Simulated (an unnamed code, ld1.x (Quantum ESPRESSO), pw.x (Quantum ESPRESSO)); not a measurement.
Si: does the TM potential hold in the solid?

- Element: Si
- Generator: ld1.x (Quantum ESPRESSO) 7.5
- Type: norm-conserving Troullier–Martins (Kleinman–Bylander form)
- Functional: LDA (PW92)
- Relativity: scalar-relativistic
- Frozen core: [Ne]
- Valence charge: 4
- Reference configuration: 3s2 3p2
- Partial waves: 3p (bound): rc 2.22 bohr; 3s (bound): rc 2.42 bohr
- Local potential: the s channel
- Core correction: Bessel-smoothed model core inside 1.30 bohr

Crystal test: fcc Si in pw.x 7.5, no spin, 15³ k-points, Fermi–Dirac smearing 0.01 Ry, cutoffs 50/200 Ry. The reference is all-electron LAPW (unnamed code) with the same functional, mesh and smearing; V0 and B0 come from Birch–Murnaghan fits to the pressures at five volumes. Errors are pseudo minus all-electron; Δ is the rms difference of the E(V) curves that follow from these fits, minima aligned, over ±6 % about the mean V0. Mesh and smearing are coarse, so the numbers serve the comparison and aren't converged zero-temperature values; the lattice is a test structure that the element need not adopt.

| V (Å³/atom) | P all-electron (GPa) | P pseudo (GPa) |
| --- | --- | --- |
| 13.158 | 5.68 | 18.01 |
| 13.504 | 2.89 | 14.13 |
| 13.850 | 0.45 | 10.70 |
| 14.196 | -1.71 | 7.66 |
| 14.543 | -3.61 | 4.97 |

All-electron: a0 = 3.818 Å (V0 = 13.92 Å³/atom), B0 = 90.0 GPa.

Pseudopotential: mean pressure error (GPa): +10.36. The pressure does not cross zero within the volumes sampled, so no fit is given. This is a poor potential for the solid.

Question: At the middle volume, how do free energy and pressure move when the wave cutoff is lowered (ecutrho kept at four times it)?

Answer:

| cutoff (Ry) | shift of F (meV/atom) | shift of P (GPa) |
| --- | --- | --- |
| 22 | +13.7 | -0.66 |
| 30 | +2.4 | -0.05 |
| 40 | +0.8 | -0.04 |

The run at the middle volume (120 k-points, 6 iterations) took about 5.9 s on one core of a shared host (Intel(R) Xeon(R) Platinum 8488C, 192 threads, 744 GiB, load 75).
